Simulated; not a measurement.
# What moves the pressure of CaO?

```yaml
crystal:
  lattice:
    - [0.00000, 2.62183, 2.62183]
    - [2.62183, 0.00000, 2.62183]
    - [2.62183, 2.62183, 0.00000]
  atoms:
    - { symbol: Ca, position: [0.00000, 0.00000, 0.00000] }
    - { symbol: O, position: [0.25000, 0.25000, 0.25000] }
```

Atoms are numbered in the order listed.

The cell was built from the zincblende type and relaxed in the same program, and has space group F-43m; it needn't be a known or the stable phase.

Method: DFT, PBE, all-electron LAPW, scalar-relativistic.

Settings: a Γ-centred 11×11×11 k mesh, Fermi–Dirac smearing of 0.05 eV, basis error target 0.25 meV/atom, no spin polarisation.

In this reference run the pressure is 0.0 GPa (positive in compression). Each change below is made alone, on the same k mesh, with fractional coordinates held unless an atom is moved; x, y and z are the Cartesian axes.

(1) Order the changes by the shift of the pressure, most negative first.
A. functional pbesol
B. no relativity
C. functional lda
D. volume scaled by 0.98
E. functional r2scan

Results:

(1) C (-5.7 GPa), A (-2.8 GPa), E (-1.4 GPa), B (+0.1 GPa), D (+1.6 GPa).

Run times: 6 timed runs behind this (inputs of 2 atoms) took 18 to 23 s of wall time each (median 20 s), on one thread (processor not recorded). Launch command: `dft run input.yaml --threads 1 --pin off --max-ram 2048MiB --backend cpu --events-out ev --progress --plain --runs-dir out`. The program was a development build.
